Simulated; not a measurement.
Level of theory: DFT PBE, scalar-relativistic, plane waves, PAW. All cells share a 420 eV cutoff and Γ-centred k meshes spaced at most about 0.3 Å⁻¹ (about 0.25 or finer for metals, 2π included). No spin polarisation.

These are static total energies at zero pressure.

Two relaxed structures of MgCd3Se4:

A.

```
CELL_PARAMETERS angstrom
-2.84206 2.84206 5.70284
2.84206 -2.84206 5.70284
2.84206 2.84206 -5.70284
ATOMIC_POSITIONS crystal
Mg 0.00000 0.00000 0.00000
Cd 0.75000 0.25000 0.50000
Cd 0.25000 0.75000 0.50000
Cd 0.50000 0.50000 0.00000
Se 0.50000 0.00000 0.50000
Se 0.00000 0.50000 0.50000
Se 0.24337 0.24337 0.00000
Se 0.75663 0.75663 0.00000
```

B.

```
CELL_PARAMETERS angstrom
4.35386 0.00000 0.00000
0.00000 4.35386 0.00000
0.00000 0.00000 12.24092
ATOMIC_POSITIONS crystal
Mg 0.00000 0.00000 0.00000
Cd 0.50000 0.50000 0.24489
Cd 0.50000 0.50000 0.75511
Cd 0.00000 0.00000 0.50000
Se 0.50000 0.00000 0.37247
Se 0.00000 0.50000 0.11682
Se 0.00000 0.50000 0.62753
Se 0.50000 0.00000 0.88318
```

Question: Which would you expect to be lower, and how large is the difference?

Answer: B is lower, by 124 meV/atom. A has Mg and Cd ordered on rock salt sites, space group I4/mmm (No. 139), 23.0 Å³/atom and no gap on its mesh; B has Mg and Cd ordered on zinc blende sites, space group P-4m2 (No. 115), 29.0 Å³/atom and a gap of 0.92 eV. Counting Se atoms around Cd and Mg (those within 1.25 times the shortest such distance or 1.15 times the sum of covalent radii, 1.27 where that leaves under three), A has Mg 6, Cd 6 and B has Mg 4, Cd 4. The lower one is the more open, so pressure narrows the difference. Both come from invented guesses. Checks on B: phonons real on a 2×2×1 q mesh, imaginary between its points (to 15i cm⁻¹, which can come from the interpolation).

Kohn–Sham gaps at this level usually fall short of measured ones. The zero gap of I4/mmm may come from the functional, which often closes small gaps. Cells relaxed within their symmetry can be saddle points.
